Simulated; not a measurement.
Molecular dynamics on a 2×2×1 supercell (16 atoms) of In₂SbN (ordering on zincblende), relaxed with r2SCAN. Forces come from PBEsol: a Nosé-Hoover thermostat at fixed volume, 800 K, steps of 3 fs. Computed, non-magnetic; the trajectory is short and the cell small, so nothing here is a converged average. The structure comes from a prototype and may be hypothetical.

```yaml
crystal:
  lattice:
    - [7.7064868493, 0.0, 0.0]
    - [0.0, 7.7064868493, 0.0]
    - [0.0, 0.0, 6.4592854883]
  atoms:
    - { symbol: "N", position: [0.0, 0.0, 0.0] }
    - { symbol: In, position: [0.0, 0.25, 0.828374665] }
    - { symbol: Sb, position: [0.25, 0.25, 0.5] }
    - { symbol: In, position: [0.25, 0.0, 0.171625335] }
    - { symbol: "N", position: [0.0, 0.5, 0.0] }
    - { symbol: In, position: [0.0, 0.75, 0.828374665] }
    - { symbol: Sb, position: [0.25, 0.75, 0.5] }
    - { symbol: In, position: [0.25, 0.5, 0.171625335] }
    - { symbol: "N", position: [0.5, 0.0, 0.0] }
    - { symbol: In, position: [0.5, 0.25, 0.828374665] }
    - { symbol: Sb, position: [0.75, 0.25, 0.5] }
    - { symbol: In, position: [0.75, 0.0, 0.171625335] }
    - { symbol: "N", position: [0.5, 0.5, 0.0] }
    - { symbol: In, position: [0.5, 0.75, 0.828374665] }
    - { symbol: Sb, position: [0.75, 0.75, 0.5] }
    - { symbol: In, position: [0.75, 0.5, 0.171625335] }
kpoints:
  mp_grid: { grid: [2, 2, 2] }
hamiltonian:
  xc: pbesol
scf:
  occupations: { method: fermi_dirac, width: 0.069 }
md:
  ensemble: nvt_nose_hoover
  temperature: 800
  timestep: 3.0
  n_steps: 30
  initial_velocities: maxwell_boltzmann
  seed: 6846
```

Command: `dft run input.yaml --threads 4 --pin off --max-ram 3686MiB --backend cpu --events-out ev --progress --plain --runs-dir out`.

Question: What wall time did it need on 4 threads of Arm Neoverse V1, on a shared host, load about 1.0 per core, and what peak of host memory did it reach?

Answer: About 2.6 min, with a peak of 1.5 GiB.

```
step  t (fs)  T (K)  free energy F from step 0 (meV/atom)  kinetic energy (meV/atom)  largest force (eV/Å)
   0       0    800                                   0.0                       96.9                  0.31
   1       3    790                                   1.3                       95.7                  0.52
   2       6    763                                   4.5                       92.4                  0.71
   3       9    724                                   9.3                       87.7                  1.00
   4      12    679                                  14.9                       82.2                  1.27
   5      15    634                                  20.4                       76.9                  1.45
   6      18    597                                  25.0                       72.3                  1.52
   7      21    571                                  28.3                       69.1                  1.48
   8      24    556                                  30.2                       67.3                  1.43
   9      27    550                                  31.1                       66.6                  1.48
  10      30    548                                  31.4                       66.4                  1.52
  11      33    546                                  31.9                       66.2                  1.53
  12      36    541                                  32.8                       65.5                  1.53
  13      39    530                                  34.4                       64.2                  1.50
  14      42    512                                  36.9                       62.1                  1.46
  15      45    489                                  40.1                       59.3                  1.48
  16      48    462                                  43.8                       56.0                  1.53
  17      51    435                                  47.5                       52.7                  1.56
  18      54    411                                  50.9                       49.8                  1.57
  19      57    394                                  53.5                       47.7                  1.56
  20      60    385                                  55.1                       46.7                  1.53
  21      63    386                                  55.6                       46.7                  1.49
  22      66    394                                  55.2                       47.8                  1.42
  23      69    409                                  54.0                       49.6                  1.35
  24      72    430                                  52.3                       52.1                  1.43
  25      75    455                                  50.1                       55.1                  1.44
  26      78    483                                  47.7                       58.5                  1.35
  27      81    511                                  45.3                       62.0                  1.17
  28      84    538                                  43.3                       65.2                  1.12
  29      87    560                                  41.9                       67.8                  1.12
  30      90    574                                  41.4                       69.6                  1.11
```

The temperature starts at 800 K, is lowest at step 20 (385 K, 60 fs) and ends at 574 K. The thermostat hasn't had time to restore it. The atoms start on their lattice sites with kinetic energy alone, so much of it first passes into potential energy. By the last step the atoms have moved 0.25 Å in the root mean square, the drift of the whole cell taken out, 0.42 Å at most.

Positions (Å) and forces (eV/Å) at step 30:
```
N    0.170  -0.020  -0.054    -0.261  -0.579  -0.284
In  -0.051   1.890   5.423     0.136   0.392  -0.057
Sb   1.692   1.921   3.130     0.162   0.081   0.495
In   1.955  -0.067   1.171    -0.025  -0.078   0.087
N    0.029   3.877  -0.112     0.137   0.090   0.305
In   0.128   5.757   5.182    -0.241   0.163   0.173
Sb   2.150   5.607   3.147     0.279   0.329   0.300
In   1.930   3.807   1.024    -0.597  -0.214  -0.053
N    3.814  -0.065   0.057     0.306  -0.173  -0.040
In   3.564   1.839   5.522     0.421   0.090  -1.018
Sb   6.049   2.084   3.072    -0.533  -0.660   0.205
In   5.899   0.010   0.882    -0.427  -0.261   0.759
N    3.873   3.726   0.104     0.512  -0.407   0.336
In   3.801   5.592   5.627     0.008   0.953  -0.213
Sb   5.474   5.947   3.434     0.309   0.275  -0.619
In   5.921   4.160   1.152    -0.185   0.000  -0.376
```
